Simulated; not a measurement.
## Notes on SiTe

```yaml
crystal:
  lattice:
    - [0.00000, 4.02927, 0.00000]
    - [8.60013, -2.01464, 0.00000]
    - [-2.57742, 0.00000, -10.00872]
  atoms:
    - { symbol: Te, position: [0.45971, 0.91942, 0.17264] }
    - { symbol: Te, position: [0.54029, 0.08058, 0.82736] }
    - { symbol: Te, position: [0.15659, 0.31318, 0.55126] }
    - { symbol: Te, position: [0.84341, 0.68682, 0.44874] }
    - { symbol: Si, position: [0.75885, 0.51770, 0.19940] }
    - { symbol: Si, position: [0.24115, 0.48230, 0.80060] }
    - { symbol: Si, position: [0.43676, 0.87352, 0.41730] }
    - { symbol: Si, position: [0.56324, 0.12648, 0.58270] }
    - { symbol: Te, position: [0.15828, 0.31656, 0.17774] }
    - { symbol: Te, position: [0.84172, 0.68344, 0.82226] }
    - { symbol: Si, position: [0.86261, 0.72522, 0.08090] }
    - { symbol: Si, position: [0.13739, 0.27478, 0.91910] }
```

The numbers come from plane-wave PAW DFT: r2SCAN, no spin polarisation, 500 eV, 6×6×3 Γ-centred k points, fermi-dirac occupations (width 0.1 eV). Nothing was relaxed.

- Forces: The largest is on Te9 (and as large on other atoms): 0.74 eV/Å, components (-0.55, 0.00, -0.49). It makes 138° with the line to a nearest neighbour, Si12 at 2.61 Å, pointing away from it.
- Formation energy: 0.43 eV an atom against the elements' usual phases (free molecules for gases, crystals otherwise, with no correction for O₂ or N₂), so at this geometry it isn't bound against them. Relaxing would lower it.
- At the Fermi level: It is a metal, with about 9.4 states/eV a cell as the mean within 0.25 eV of the Fermi level, mostly Te p (40 %), Si p (30 %) and Si s (20 %).
- Stress: The pressure is 2.2 GPa (compression positive), so with the atoms held at these fractions the cell would first expand. The principal stresses 1.1, 2.4, 3.1 GPa differ, so its shape would change too.

Origin: a known structure type with other elements, at an estimated volume, so it need not be a known compound.

Run time, from a saved density: 3.2 min on 1 thread of Arm Neoverse V2, with other jobs on the host, peak memory 2 GiB. The time holds forces, stress, DOS, bands, ELF.
